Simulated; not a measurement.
input.yaml

```yaml
crystal:
  lattice:
    - [2.6605973661, 0.0, 0.0]
    - [-1.330298683, 2.3041449083, 0.0]
    - [0.0, 0.0, 8.7689452098]
  atoms:
    - { symbol: Pd, position: [0.0, 0.0, 0.0] }
    - { symbol: Pd, position: [0.0, 0.0, 0.5] }
    - { symbol: Pd, position: [0.3333333333, 0.6666666667, 0.25] }
    - { symbol: Pd, position: [0.6666666667, 0.3333333333, 0.75] }
hamiltonian:
  xc: pbesol
  pseudopotentials:
    kind: paw
    paw:
      Pd: "pseudopotentials/Pd.paw"
basis:
  ecutwfc: 420
  fft_grid_basis: typed
kpoints:
  mp_grid: { grid: [15, 15, 4], shift: [0, 0, 0] }
magnetization:
  spin_polarized: false
scf:
  occupations: { method: fermi_dirac, width: 0.1 }
  lower_state_search: "off"
output:
  stress: true
```

Output

```
Warning: the record states the generating functional pbe (its physics header spells it `PBE`), which answers neither for hamiltonian.xc's functional nor for the pbesol family's — results may be inconsistent (PPs are generated against a specific XC)
Engine: dft, x86_64-unknown-linux-gnu
Pseudopotentials: kind: paw
Pseudopotential: Pd, paw, valence charge 18, recommended cutoff 420 eV (normal) 
Functional definition: PBEsol
  exchange = pbesol_x
  correlation = pbesol_c
Crystal: 4 atoms, lattice volume = 53.757 Å³
Basis set: ecut = 420 eV, 1091 PW (Γ)
Bands: 41, of which v1, the nominal top of the filled ones, is band 36 counted from 1 (35 counted from 0)
Symmetry: 24 space group operations
Space group: P63/mmc (ITA 194), of the structure as read, at distance tolerance 3.8e-5 Å
k-points: 81 of 900
Non-local potential: Pd, projectors of the file, l = 0: 2, l = 1: 2, l = 2: 2, l = 3: 1
PAW form: soft (Blöchl's): semilocal exchange-correlation on the pseudo side does not see the compensation charge
PAW frozen core: Pd, regenerated for the run's functional, and the local potential with it (the file was generated under x = pbe(κ = 0.804, μ = 0.2195149727645171), c = pbe(β = 0.06672455060314922))
PAW one-centre angular grid: Pd, 590 points (default); XC on 64 Gauss nodes
Initial density: superposition of atomic densities (neutral atoms: chi_scale 0, normalization atom), corrected by the library's trained network
Initial wavefunctions: pseudopotential atomic-orbital guess
Functional: x = pbesol(κ = 0.804, μ = 0.12345679012345678), c = pbesol(β = 0.046)
SCF iter   1: F=—  HF=-27626.400249 eV  |F-HF|=—  |Δ(HF+E_count)|=         —  Δρ=1.01e-2  dr2=4.57e-2  ethr=1.77e-3  ⟨swp⟩=5.7  Hψ=12136  notcnv=0
SCF iter   2: F=—  HF=-27626.391379 eV  |F-HF|=—  |Δ(HF+E_count)|=   8.87e-3  Δρ=4.02e-3  dr2=7.40e-3  ethr=6.34e-5  ⟨swp⟩=2.2  Hψ=5625  notcnv=0
SCF iter   3: F=—  HF=-27626.389843 eV  |F-HF|=—  |Δ(HF+E_count)|=   1.54e-3  Δρ=6.88e-4  dr2=2.71e-4  ethr=1.03e-5  ⟨swp⟩=2.0  Hψ=4550  notcnv=0
SCF iter   4: F=—  HF=-27626.389831 eV  |F-HF|=—  |Δ(HF+E_count)|=   1.19e-5  Δρ=1.33e-4  dr2=1.63e-5  ethr=3.76e-7  ⟨swp⟩=1.3  Hψ=3783  notcnv=0
SCF iter   5: F=—  HF=-27626.389828 eV  |F-HF|=—  |Δ(HF+E_count)|=   3.12e-6  Δρ=3.96e-5  dr2=2.12e-6  ethr=2.27e-8  ⟨swp⟩=2.4  Hψ=4890  notcnv=0
SCF iter   6: F=-27626.389827 eV  HF=-27626.389827 eV  |F-HF|=2.07e-8  |Δ(HF+E_count)|=   1.79e-7  Δρ=1.22e-5  dr2=4.78e-8  ethr=1.39e-10  ⟨swp⟩=3.0  Hψ=11541  notcnv=0
SCF 1 converged in 6 iterations: F = -27626.389827 eV  dr2 = 4.78e-8
SCF converged after 6 iterations
Free energy (F): -27626.389827 eV
Harris-Foulkes:  -27626.389827 eV  (|F-HF|=2.07e-8)
Internal energy: -27626.159036 eV  (E = F + TS)
E sigma→0 (E₀):  -27626.274432 eV
Entropy (-TS):   -0.230792 eV (-57.698 meV/atom)
Fermi energy:    22.306838 eV
--- Per-component energies (eV) ---
  E_band       = -393.874077
  E_kinetic    = 2064.320202
  E_local      = -6471.102944  (includes V_loc(G=0)·N_el)
  E_nonlocal   = 876.602246
  E_hartree    = 2653.151114
  E_xc         = -675.501942
  E_vxc        = -851.078221  (∫ρ·V_xc dr)
  E_paw        = -14739.663461  (= ΣΔE_a)
  E_vpaw       = -1318.923124  (= ΣTr[D̂ρ^β])
  E_aug_tail   = 0.000787  (compensation charges beyond the density's cutoff)
  E_ewald      = -11335.175133
  E_core_change = 1.210096  (= ΣΔE_core)
  E_smearing   = -0.230792  (= −TS)
  E_closure    = -0.000000  (closes the sum)
  Σ components = -27626.389827   (vs F -27626.389827, Δ=0.00e0)
--- Stress (GPa, compression-positive) ---
       21.063398      -0.000000      -0.000000
       -0.000000      21.063398       0.000000
       -0.000000       0.000000      20.806138
  P = ⅓ Tr σ = 20.9776 GPa (209.776 kbar)
```

Command:

```sh
dft run input.yaml --threads 2 --pin off --max-ram 5120MiB --backend cpu --events-out ev --progress --plain --runs-dir out
```

On 2 threads of Intel(R) Xeon(R) Platinum 8488C (Sapphire Rapids) (shared host) this took about 2.7 s of wall time and 5 s of CPU time.
